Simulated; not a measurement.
Input, command and steps of a relaxation.

```yaml
crystal:
  lattice:
    - [6.0572047164, 0.0, 0.0]
    - [-3.0286023582, 5.2456931604, 0.0]
    - [0.0, 0.0, 4.8870628962]
  atoms:
    - { symbol: Ca, position: [0.5, 0.0, 0.0] }
    - { symbol: Ca, position: [0.5, 0.5, 0.0] }
    - { symbol: Ca, position: [0.0, 0.5, 0.0] }
    - { symbol: Hg, position: [0.0, 0.0, 0.0] }
    - { symbol: Hg, position: [0.3333333333, 0.6666666667, 0.5] }
    - { symbol: Hg, position: [0.6666666667, 0.3333333333, 0.5] }
basis:
  ecutwfc: 420
kpoints:
  mp_grid: { grid: [3, 3, 4] }
hamiltonian:
  xc: pbe
scf:
  occupations: { method: gaussian, width: 0.1 }
  lower_state_search: "off"
output:
  forces: true
  stress: true
  eigenvalues: true
relax:
  adjacent_minimum: "off"
  f_tol: 0.04
  max_steps: 70
  cell: { stress_tol: 0.4 }
```

```bash
dft run input.yaml --threads 1 --pin off --max-ram 2560MiB --backend cpu --events-out ev --progress --plain --runs-dir out
```

All numbers below come from DFT PBE, scalar-relativistic, plane waves, PAW.

Of 10 frames 10 are shown, positions in Å and forces in eV/Å; the SCF threshold varies from step to step. Steps run on the plane waves of an earlier cell, with a Pulay correction in the pressure. The basis is chosen afresh for the last frame, the zero of the energies, and at times for earlier ones too; energy and pressure step there, also at an unchanged geometry. Here that happened at step 7 (-20 meV/atom, 1.1 GPa); the frames before carry an error of that size.

```xyz
6
Lattice="6.0572 0.0000 0.0000 -3.0286 5.2457 0.0000 0.0000 0.0000 4.8871" Properties=species:S:1:pos:R:3:forces:R:3 pbc="T T T" step=1 free_energy_over_end_meV_per_atom=417.21 pressure_GPa=12.64
Ca    3.0286    0.0000    0.0000    0.0000    0.0000    0.0000
Ca    1.5143    2.6228    0.0000    0.0000    0.0000    0.0000
Ca   -1.5143    2.6228    0.0000    0.0000    0.0000    0.0000
Hg    0.0000    0.0000    0.0000    0.0000    0.0000    0.0000
Hg    0.0000    3.4971    2.4435    0.0000    0.0000    0.0000
Hg    3.0286    1.7486    2.4435    0.0000    0.0000    0.0000
6
Lattice="6.3530 0.0000 0.0000 -3.1765 5.5019 0.0000 0.0000 0.0000 4.9887" Properties=species:S:1:pos:R:3:forces:R:3 pbc="T T T" step=2 free_energy_over_end_meV_per_atom=209.70 pressure_GPa=6.53
Ca    3.1765    0.0000    0.0000    0.0000    0.0000    0.0000
Ca    1.5883    2.7509    0.0000    0.0000    0.0000    0.0000
Ca   -1.5883    2.7509    0.0000    0.0000    0.0000    0.0000
Hg    0.0000    0.0000    0.0000    0.0000    0.0000    0.0000
Hg    0.0000    3.6679    2.4944    0.0000    0.0000    0.0000
Hg    3.1765    1.8340    2.4944    0.0000    0.0000    0.0000
6
Lattice="6.6511 0.0000 0.0000 -3.3255 5.7600 0.0000 0.0000 0.0000 4.9890" Properties=species:S:1:pos:R:3:forces:R:3 pbc="T T T" step=3 free_energy_over_end_meV_per_atom=98.27 pressure_GPa=3.06
Ca    3.3255    0.0000    0.0000    0.0000    0.0000    0.0000
Ca    1.6628    2.8800    0.0000    0.0000    0.0000    0.0000
Ca   -1.6628    2.8800    0.0000    0.0000    0.0000    0.0000
Hg    0.0000    0.0000    0.0000    0.0000    0.0000    0.0000
Hg    0.0000    3.8400    2.4945    0.0000    0.0000    0.0000
Hg    3.3255    1.9200    2.4945    0.0000    0.0000    0.0000
6
Lattice="6.9463 0.0000 0.0000 -3.4732 6.0157 0.0000 0.0000 0.0000 4.9253" Properties=species:S:1:pos:R:3:forces:R:3 pbc="T T T" step=4 free_energy_over_end_meV_per_atom=44.99 pressure_GPa=0.72
Ca    3.4732    0.0000    0.0000    0.0000    0.0000    0.0000
Ca    1.7366    3.0079    0.0000    0.0000    0.0000    0.0000
Ca   -1.7366    3.0079    0.0000    0.0000    0.0000    0.0000
Hg    0.0000    0.0000    0.0000    0.0000    0.0000    0.0000
Hg    0.0000    4.0105    2.4627    0.0000    0.0000    0.0000
Hg    3.4732    2.0052    2.4627    0.0000    0.0000    0.0000
6
Lattice="7.1524 0.0000 0.0000 -3.5762 6.1942 0.0000 0.0000 0.0000 4.7856" Properties=species:S:1:pos:R:3:forces:R:3 pbc="T T T" step=5 free_energy_over_end_meV_per_atom=34.16 pressure_GPa=-0.45
Ca    3.5762    0.0000    0.0000    0.0000    0.0000    0.0000
Ca    1.7881    3.0971    0.0000    0.0000    0.0000    0.0000
Ca   -1.7881    3.0971    0.0000    0.0000    0.0000    0.0000
Hg    0.0000    0.0000    0.0000    0.0000    0.0000    0.0000
Hg    0.0000    4.1294    2.3928    0.0000    0.0000    0.0000
Hg    3.5762    2.0647    2.3928    0.0000    0.0000    0.0000
6
Lattice="7.1276 0.0000 0.0000 -3.5638 6.1727 0.0000 0.0000 0.0000 4.7663" Properties=species:S:1:pos:R:3:forces:R:3 pbc="T T T" step=6 free_energy_over_end_meV_per_atom=33.48 pressure_GPa=-0.07
Ca    3.5638    0.0000    0.0000    0.0000    0.0000    0.0000
Ca    1.7819    3.0864    0.0000    0.0000    0.0000    0.0000
Ca   -1.7819    3.0864    0.0000    0.0000    0.0000    0.0000
Hg    0.0000    0.0000    0.0000    0.0000    0.0000    0.0000
Hg    0.0000    4.1151    2.3831    0.0000    0.0000    0.0000
Hg    3.5638    2.0576    2.3831    0.0000    0.0000    0.0000
6
Lattice="7.1276 0.0000 0.0000 -3.5638 6.1727 0.0000 0.0000 0.0000 4.7663" Properties=species:S:1:pos:R:3:forces:R:3 pbc="T T T" step=7 free_energy_over_end_meV_per_atom=13.56 pressure_GPa=1.00
Ca    3.5638    0.0000    0.0000    0.0000    0.0000    0.0000
Ca    1.7819    3.0864    0.0000    0.0000    0.0000    0.0000
Ca   -1.7819    3.0864    0.0000    0.0000    0.0000    0.0000
Hg    0.0000    0.0000    0.0000    0.0000    0.0000    0.0000
Hg    0.0000    4.1151    2.3831    0.0000    0.0000    0.0000
Hg    3.5638    2.0576    2.3831    0.0000    0.0000    0.0000
6
Lattice="7.2685 0.0000 0.0000 -3.6342 6.2947 0.0000 0.0000 0.0000 4.6873" Properties=species:S:1:pos:R:3:forces:R:3 pbc="T T T" step=8 free_energy_over_end_meV_per_atom=4.10 pressure_GPa=0.61
Ca    3.6342    0.0000    0.0000    0.0000    0.0000    0.0000
Ca    1.8171    3.1473    0.0000    0.0000    0.0000    0.0000
Ca   -1.8171    3.1473    0.0000    0.0000    0.0000    0.0000
Hg    0.0000    0.0000    0.0000    0.0000    0.0000    0.0000
Hg    0.0000    4.1964    2.3436    0.0000    0.0000    0.0000
Hg    3.6342    2.0982    2.3436    0.0000    0.0000    0.0000
6
Lattice="7.4243 0.0000 0.0000 -3.7122 6.4297 0.0000 0.0000 0.0000 4.6313" Properties=species:S:1:pos:R:3:forces:R:3 pbc="T T T" step=9 free_energy_over_end_meV_per_atom=0.20 pressure_GPa=0.06
Ca    3.7122    0.0000    0.0000    0.0000    0.0000    0.0000
Ca    1.8561    3.2148    0.0000    0.0000    0.0000    0.0000
Ca   -1.8561    3.2148    0.0000    0.0000    0.0000    0.0000
Hg    0.0000    0.0000    0.0000    0.0000    0.0000    0.0000
Hg    0.0000    4.2864    2.3156    0.0000    0.0000    0.0000
Hg    3.7122    2.1432    2.3156    0.0000    0.0000    0.0000
6
Lattice="7.4243 0.0000 0.0000 -3.7122 6.4297 0.0000 0.0000 0.0000 4.6313" Properties=species:S:1:pos:R:3:forces:R:3 pbc="T T T" step=10 free_energy_over_end_meV_per_atom=0.00 pressure_GPa=0.05
Ca    3.7122    0.0000    0.0000    0.0000    0.0000    0.0000
Ca    1.8561    3.2148    0.0000    0.0000    0.0000    0.0000
Ca   -1.8561    3.2148    0.0000    0.0000    0.0000    0.0000
Hg    0.0000    0.0000    0.0000    0.0000    0.0000    0.0000
Hg    0.0000    4.2864    2.3156    0.0000    0.0000    0.0000
Hg    3.7122    2.1432    2.3156    0.0000    0.0000    0.0000
```

The start puts this composition into another compound's structure type, which needn't suit it. The cell swells from 25.9 to 36.8 Å³ an atom, so the end can be far from any stable crystal. At the end the space group is P6/mmm (tolerance 0.05 Å).

It took 37 s on 1 thread of AMD EPYC 7R43 64-Core Processor (Zen 3), on a shared host, peak memory 0.49 GiB.

The k mesh is coarse. Spin–orbit coupling is left out, which can shift energies with elements as heavy as these.